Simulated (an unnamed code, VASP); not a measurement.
# Zn3S2: VASP beside the unnamed code

```
Zn S
1.0
     0.00000    3.90509    3.57768
     3.57391    0.00000    3.57768
     3.57391    3.90509    0.00000
Zn S
3 2
Direct
  0.13442 0.13442 0.86558
  0.73883 0.73883 0.76117
  0.23883 0.23883 0.26117
  0.71069 0.23683 0.76317
  0.23683 0.71069 0.28931
```

Alike in both runs: functional PBE; k mesh 10 × 10 × 10; occupations gaussian, width 0.1 eV; no spin polarisation.

The unnamed code relaxed the structure, and its values are those at the end. VASP's run is a single point on that final structure, the one shown.

|  | VASP | unnamed code |
| --- | --- | --- |
| version | VASP 6.6.1 | unnamed code |
| potentials or method | VASP PAW PBE potentials, release 64 (Zn, S) | scalar-relativistic, plane waves, PAW |
| plane-wave cutoff (eV) | 520 | 420 |
| valence electrons in the cell | 48 | 48 |

The unnamed code gave:

| Item | Value |
| --- | --- |
| gap on the k mesh at the Fermi level (eV) | none |
| pressure (GPa) | 0.0 |
| rms of the force components (eV/Å) | 0.002 |

Q: Estimate VASP's values.

A: gap on the k mesh at the Fermi level (eV): none; pressure (GPa): 0.2; rms of the force components (eV/Å): 0.004.

A gap of «none» marks a metal or a gap that the smearing closes. The functional is the same, so the differences come from potentials, cutoffs and numerics.
